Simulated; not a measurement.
All numbers below come from DFT PBE, scalar-relativistic, plane waves, PAW. Settings: cutoff 420 eV, Γ-centred meshes spaced at most about 0.3 Å⁻¹, and about 0.25 Å⁻¹ or finer for metals (2π included), Gaussian smearing. No spin polarisation.

All energies are static (0 K, no zero-point motion).

Two forms of Cd₃Te were relaxed alike.

A.

```cif
data_structure
_symmetry_space_group_name_H-M 'Pm-3m'
_symmetry_Int_Tables_number 221
_cell_length_a 4.6930
_cell_length_b 4.6930
_cell_length_c 4.6930
_cell_angle_alpha 90.000
_cell_angle_beta 90.000
_cell_angle_gamma 90.000
_cell_volume 103.36
loop_
_atom_site_label
_atom_site_type_symbol
_atom_site_symmetry_multiplicity
_atom_site_Wyckoff_symbol
_atom_site_fract_x
_atom_site_fract_y
_atom_site_fract_z
_atom_site_occupancy
Cd1 Cd 3 c 0.50000 0.50000 0.00000 1
Te1 Te 1 a 0.00000 0.00000 0.00000 1
```

B.

```cif
data_structure
_symmetry_space_group_name_H-M 'Fm-3m'
_symmetry_Int_Tables_number 225
_cell_length_a 7.5470
_cell_length_b 7.5470
_cell_length_c 7.5470
_cell_angle_alpha 90.000
_cell_angle_beta 90.000
_cell_angle_gamma 90.000
_cell_volume 429.86
loop_
_atom_site_label
_atom_site_type_symbol
_atom_site_symmetry_multiplicity
_atom_site_Wyckoff_symbol
_atom_site_fract_x
_atom_site_fract_y
_atom_site_fract_z
_atom_site_occupancy
Cd1 Cd 4 b 0.50000 0.00000 0.00000 1
Cd2 Cd 8 c 0.25000 0.75000 0.75000 1
Te1 Te 4 a 0.00000 0.00000 0.00000 1
```

Problem. Which is lower in energy, and by how much?

Solution. They are level within the accuracy (under 1 meV/atom apart). A has the Cu3Au (L1_2) type, space group Pm-3m (No. 221), 25.8 Å³/atom and no gap on its mesh; B has the BiF3 (D0_3) type, space group Fm-3m (No. 225), 26.9 Å³/atom and no gap. Counting Cd atoms around Te (those within 1.25 times the shortest such distance or 1.15 times the sum of covalent radii, 1.27 where that leaves under three; a plus sign parts nearer from farther groups), A has Te 12 and B has Te 8+6. Even the lower one lies +0.07 eV/atom against the reference forms of the elements (uncorrected), so neither is stable at this level. In A, Cd is surrounded by 4 Te at 3.32 Å and 8 Cd at 3.32 Å; Te is surrounded by 12 Cd at 3.32 Å. In B, around Cd on a site of symmetry m-3m lie 8 Cd at 3.27 Å and 6 Te at 3.77 Å; Cd on a site of symmetry -43m is surrounded by 4 Cd at 3.27 Å, 4 Te at 3.27 Å and 6 Cd at 3.77 Å; around Te lie 8 Cd at 3.27 Å and 6 Cd at 3.77 Å. Both come from invented guesses. The lowest form computed isn't among them: it has space group R-3c (No. 167), 27.8 Å³/atom and lies 99 meV/atom below the best shown.

The k mesh leaves some 4 meV/atom of noise in the energy of each metallic cell. Spin–orbit coupling, which can matter for Te, is left out. Cells relaxed within their symmetry can be saddle points. Some structure types and database cells were kept out of the candidates from the start, so a known form may be missing.
